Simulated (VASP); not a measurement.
# SnS2 in VASP: one cell, several levels of theory, part 3 of 3

The system is SnS2 built on the CdCl2 prototype, a generated structure that needn't be the ground state.

VASP 6.6.1, plane waves, PAW. Earlier steps stand in the parts before.

### 4 PBEsol at this geometry

INCAR

```
ENCUT = 520.000000
SIGMA = 0.010000
EDIFF = 1.00e-07
GGA = PS
PREC = Accurate
IBRION = -1
ISIF = 2
ISMEAR = 0
NBANDS = 20
NELM = 120
NSW = 0
LASPH = .TRUE.
LCHARG = .TRUE.
LELF = .TRUE.
LWAVE = .FALSE.
LREAL = .FALSE.
```

KPOINTS

```
KPOINTS created by Atomic Simulation Environment
0
Gamma
8 8 8
0 0 0
```

KPOINTS_OPT

```
special points
10
Reciprocal
0.0000000000 0.0000000000 0.0000000000 1
0.5000000000 0.0000000000 0.0000000000 1
0.5000000000 0.1872344083 -0.1872344083 1
0.8127655917 0.5000000000 0.1872344083 1
0.5000000000 0.5000000000 0.5000000000 1
0.3436172042 0.0000000000 -0.3436172042 1
0.6563827958 0.3436172042 0.0000000000 1
0.5000000000 0.5000000000 0.0000000000 1
0.6563827958 0.6563827958 0.1872344083 1
0.1718086021 0.0000000000 -0.1718086021 1
```

POSCAR

```
Sn S
 1.0000000000000000
     1.8307252304451918    1.0569697046097715    6.0176040151792112
    -1.8307252304451918    1.0569697046097715    6.0176040151792112
     0.0000000000000000   -2.1139394092195429    6.0176040151792112
 Sn  S
   1   2
Cartesian
 -0.0000000000000000 -0.0000000000000000  0.0000000000000000
 -0.0000000000000000  0.0000000000000000  4.5554451568981520
  0.0000000000000001  0.0000000000000001 13.4973668886394815
```

The run uses the recommended PBE PAW datasets (26 valence electrons a neutral cell).

Started as:

```
$ mpirun -np 1 vasp_std
```

Printed to the terminal (iteration lines stand in OSZICAR):

```text
POSCAR found type information on POSCAR SnS
 POSCAR found :  2 types and       3 ions
 -----------------------------------------------------------------------------
|                                                                             |
|                                                                             |
|     You enforced a specific xc type in the INCAR file but a different       |
|     I HOPE YOU KNOW WHAT YOU ARE DOING!                                     |
|                                                                             |
 -----------------------------------------------------------------------------

 LDA part: xc-table for (Slater+PW92), standard interpolation
 POSCAR, INCAR and KPOINTS ok, starting setup
 FFT: planning ... GRIDC
 FFT: planning ... GRID_SOFT
 FFT: planning ... GRID
 WAVECAR not read
 entering main loop
 Start KPOINTS_OPT (optional k-point list driver)
k-point batch [1-10\10]
```

OSZICAR:

```text
N       E                     dE             d eps       ncg     rms          rms(c)
DAV:   1     0.210020754158E+03    0.21002E+03   -0.12264E+04  2672   0.153E+03
DAV:   2     0.105350811007E+02   -0.19949E+03   -0.19112E+03  2744   0.403E+02
DAV:   3    -0.138213053887E+02   -0.24356E+02   -0.23735E+02  3224   0.119E+02
DAV:   4    -0.147046010899E+02   -0.88330E+00   -0.88146E+00  3264   0.236E+01
DAV:   5    -0.147288344711E+02   -0.24233E-01   -0.24229E-01  3732   0.394E+00    0.848E+00
DAV:   6    -0.142996833104E+02    0.42915E+00   -0.81557E-01  3984   0.104E+01    0.588E+00
DAV:   7    -0.142644623424E+02    0.35221E-01   -0.26043E-01  3432   0.356E+00    0.160E+00
DAV:   8    -0.142611728813E+02    0.32895E-02   -0.27820E-02  3612   0.164E+00    0.612E-01
DAV:   9    -0.142611750988E+02   -0.22175E-05   -0.21681E-03  3076   0.349E-01    0.152E-01
DAV:  10    -0.142611707182E+02    0.43807E-05   -0.27998E-04  3564   0.110E-01    0.712E-02
DAV:  11    -0.142611942939E+02   -0.23576E-04   -0.38365E-05  3008   0.366E-02    0.146E-02
DAV:  12    -0.142611953844E+02   -0.10905E-05   -0.21533E-06  3484   0.988E-03    0.118E-02
DAV:  13    -0.142611965264E+02   -0.11419E-05   -0.18533E-06  2968   0.886E-03    0.267E-03
DAV:  14    -0.142611965230E+02    0.33592E-08   -0.78624E-08  2504   0.176E-03
   1 F= -.14261197E+02 E0= -.14261197E+02  d E =-.829931E-14
       N       E                     dE             ncg
DAV:   1     0.244697008415E+04   -0.67480E+04      404
DAV:   2     0.474461862293E+03   -0.19725E+04      440
DAV:   3     0.232156155599E+03   -0.24231E+03      496
DAV:   4     0.222226010966E+03   -0.99301E+01      500
DAV:   5     0.221925850702E+03   -0.30016E+00      588
DAV:   6     0.221921750373E+03   -0.41003E-02      520
DAV:   7     0.221921645761E+03   -0.10461E-03      584
DAV:   8     0.221921645081E+03   -0.68025E-06      532
DAV:   9     0.221921645068E+03   -0.13144E-07      368
```

OUTCAR, selected sections:

```text
k-points           NKPTS =     65   k-points in BZ     NKDIM =     65   number of bands    NBANDS=     20

   NELECT =      26.0000    total number of electrons

   dimension x,y,z NGX =    48 NGY =   48 NGZ =   48
   dimension x,y,z NGXF=    96 NGYF=   96 NGZF=   96

  energy-cutoff  :      520.00
  volume of cell :       69.87
      direct lattice vectors                 reciprocal lattice vectors
     1.830725230  1.056969705  6.017604015     0.273115808  0.157683485  0.055393032
    -1.830725230  1.056969705  6.017604015    -0.273115808  0.157683485  0.055393032
     0.000000000 -2.113939409  6.017604015     0.000000000 -0.315366970  0.055393032

 k-points in reciprocal lattice and weights: KPOINTS created by Atomic Simulation Env
   0.00000000  0.00000000  0.00000000       0.002
   0.12500000  0.00000000  0.00000000       0.012
   0.25000000  0.00000000  0.00000000       0.012
   0.37500000  0.00000000  0.00000000       0.012
   0.50000000  0.00000000  0.00000000       0.006
   0.12500000  0.12500000  0.00000000       0.012
   0.25000000  0.12500000  0.00000000       0.023
   0.37500000  0.12500000  0.00000000       0.023
[... 57 more k-points ...]

 E-fermi :   4.3397

 k-point     1 :       0.0000    0.0000    0.0000
  band No.  band energies     occupation
      1     -16.5462      2.00000
      2     -16.5462      2.00000
      3     -16.5056      2.00000
      4     -16.4769      2.00000
      5     -16.4769      2.00000
      6      -9.4710      2.00000
      7      -7.4308      2.00000
      8      -1.2430      2.00000
      9       3.6505      2.00000
     10       3.6505      2.00000
     11       3.9416      2.00000
     12       3.9416      2.00000
     13       4.1960      2.00000
     14       6.1228      0.00000
     15       7.7455      0.00000
     16       9.4416      0.00000
     17       9.4416      0.00000
     18      13.1392      0.00000
     19      13.2900      0.00000
     20      13.2900      0.00000

 k-point     2 :       0.1250    0.0000    0.0000
  band No.  band energies     occupation
      1     -16.5563      2.00000
      2     -16.5375      2.00000
      3     -16.4986      2.00000
      4     -16.4825      2.00000
      5     -16.4758      2.00000
      6      -9.2944      2.00000
      7      -7.3143      2.00000
      8      -1.2019      2.00000
      9       2.4013      2.00000
     10       3.1970      2.00000
     11       3.2419      2.00000
     12       4.0339      2.00000
     13       4.1392      2.00000
     14       6.9004      0.00000
     15       8.4435      0.00000
     16       9.3718      0.00000
     17       9.8531      0.00000
     18      12.4488      0.00000
     19      13.5875      0.00000
     20      13.6814      0.00000

 k-point     3 :       0.2500    0.0000    0.0000
  band No.  band energies     occupation
      1     -16.5844      2.00000
      2     -16.5222      2.00000
      3     -16.4991      2.00000
      4     -16.4752      2.00000
      5     -16.4673      2.00000
      6      -8.7849      2.00000
      7      -7.0392      2.00000
      8      -1.3661      2.00000
      9       0.9198      2.00000
     10       2.0655      2.00000
     11       2.5335      2.00000
     12       3.9007      2.00000
     13       3.9344      2.00000
     14       6.8106      0.00000
     15       9.0304      0.00000
     16      10.6278      0.00000
     17      10.6436      0.00000
     18      11.6512      0.00000
     19      13.2774      0.00000
     20      14.1914      0.00000

 k-point     4 :       0.3750    0.0000    0.0000
  band No.  band energies     occupation
      1     -16.6144      2.00000
      2     -16.5162      2.00000
      3     -16.5102      2.00000
      4     -16.4553      2.00000
      5     -16.4491      2.00000
      6      -8.0401      2.00000
      7      -6.8563      2.00000
      8      -2.1502      2.00000
      9       0.1558      2.00000
     10       1.6534      2.00000
     11       2.0367      2.00000
     12       3.4403      2.00000
     13       3.7757      2.00000
     14       6.2285      0.00000
     15       9.0356      0.00000
     16      10.9569      0.00000
     17      11.0478      0.00000
     18      11.5050      0.00000
     19      13.4175      0.00000
     20      14.4623      0.00000

 k-point     5 :       0.5000    0.0000    0.0000
  band No.  band energies     occupation
      1     -16.6271      2.00000
      2     -16.5157      2.00000
      3     -16.5146      2.00000
      4     -16.4469      2.00000
      5     -16.4396      2.00000
      6      -7.4750      2.00000
      7      -6.9857      2.00000
      8      -2.6004      2.00000
      9      -0.1797      2.00000
     10       1.8567      2.00000
     11       1.8645      2.00000
     12       3.0648      2.00000
     13       3.7072      2.00000
     14       6.0051      0.00000
     15       8.8300      0.00000
     16      11.0918      0.00000
     17      11.1284      0.00000
     18      11.1886      0.00000
     19      13.7847      0.00000
     20      14.7575      0.00000

 k-point     6 :       0.1250    0.1250    0.0000
  band No.  band energies     occupation
      1     -16.5563      2.00000
      2     -16.5375      2.00000
      3     -16.4986      2.00000
      4     -16.4825      2.00000
      5     -16.4758      2.00000
      6      -9.2888      2.00000
      7      -7.3274      2.00000
      8      -1.1697      2.00000
      9       2.3722      2.00000
     10       3.1600      2.00000
     11       3.2142      2.00000
     12       4.0828      2.00000
     13       4.1743      2.00000
     14       6.9018      0.00000
     15       8.4116      0.00000
     16       9.3454      0.00000
     17       9.8745      0.00000
     18      12.5385      0.00000
     19      13.5347      0.00000
     20      13.5982      0.00000

[... the tables of k-points 7 to 65 left out ...]

  Total       -0.0744457     -0.0744457      0.2542312      0.0000000      0.0000000      0.0000000
  in kB       -1.7072205     -1.7072205      5.8301381      0.0000000      0.0000000      0.0000000
  external PRESSURE =       0.8052323 kB  Pullay stress =       0.0000000 kB

 POSITION                                       TOTAL-FORCE (eV/Angst)
 -----------------------------------------------------------------------------------
      0.00000      0.00000      0.00000         0.000000     -0.000000      0.000000
      0.00000      0.00000      4.55545         0.000000      0.000000     -0.043611
      0.00000      0.00000     13.49737         0.000000     -0.000000      0.043611
 -----------------------------------------------------------------------------------
    total drift:                               -0.000000     -0.000000     -0.000000

  FREE ENERGIE OF THE ION-ELECTRON SYSTEM (eV)
  ---------------------------------------------------
  free  energy   TOTEN  =       -14.2611965230 eV

  energy  without entropy=      -14.2611965230  energy(sigma->0) =      -14.26119652
```

Hardware: 1 MPI rank of Intel Xeon Platinum 8488C, shared host.

The levels at the points of KPOINTS_OPT are read from vasprun.xml.

Near the gap, in eV above the top of the last filled band v; c is the band after it:

```
point    v−1      v     c   c+1
    Γ  -0.37  -0.11  1.82  3.44
    L  -1.24  -0.60  1.70  4.52
   B1  -0.88  -0.78  2.48  5.27
    B  -0.88  -0.78  2.48  5.27
    Z  -0.26  -0.26  2.93  3.60
    X  -0.91  -0.79  2.52  5.52
    Q  -0.91  -0.79  2.52  5.52
```

Gap with PBEsol: 1.01 eV, valence top at (0.17, 0.00, -0.17), conduction bottom at F. Least direct gap: 1.21 eV. The pressure is 0.08 GPa, and the largest force is 0.044 eV/Å, on atom 2 (S).

### 5 Results

What follows sums up all 3 parts.

| level | gap (eV) | pressure (GPa) | largest force (eV/Å) | unnamed code: gap (eV) | unnamed code: pressure (GPa) | unnamed code: force (eV/Å) |
| --- | --- | --- | --- | --- | --- | --- |
| PBE | 1.11 | 2.95 | 0.207 | 1.11 | 3.08 | 0.214 |
| LDA | 0.92 | -1.67 | 0.064 | 0.89 | -1.61 | 0.063 |
| PBEsol | 1.01 | 0.08 | 0.044 | 1.01 | 0.15 | 0.043 |

**Reading.** The gap runs from 0.92 eV (LDA) to 1.11 eV (PBE). Spin-orbit coupling is left out, though the cell holds Sn (Z = 50); in an element this heavy it can shift bands and gaps by tenths of an eV. The pressure is highest with PBE (2.9 GPa) and lowest with LDA (-1.7 GPa), which orders the cells that they would relax to. Forces up to 0.21 eV/Å (PBE) show atoms off their equilibrium places at that level; the least is 0.044 eV/Å (PBEsol). The two programs agree on the gap within 0.03 eV, far less than the spread between functionals. Datasets and cutoffs are each program's own. LDA means the Perdew–Zunger form in VASP and the Perdew–Wang form in the unnamed code.

Wall-clock times with 3 atoms in the input: LDA single point, 3.8 min; PBE single point, 3.9 min; PBEsol single point, 4.1 min. They ran on one MPI rank of Intel Xeon Platinum 8488C. Each time covers all that its run computed. The machines were shared, so the times are rough.
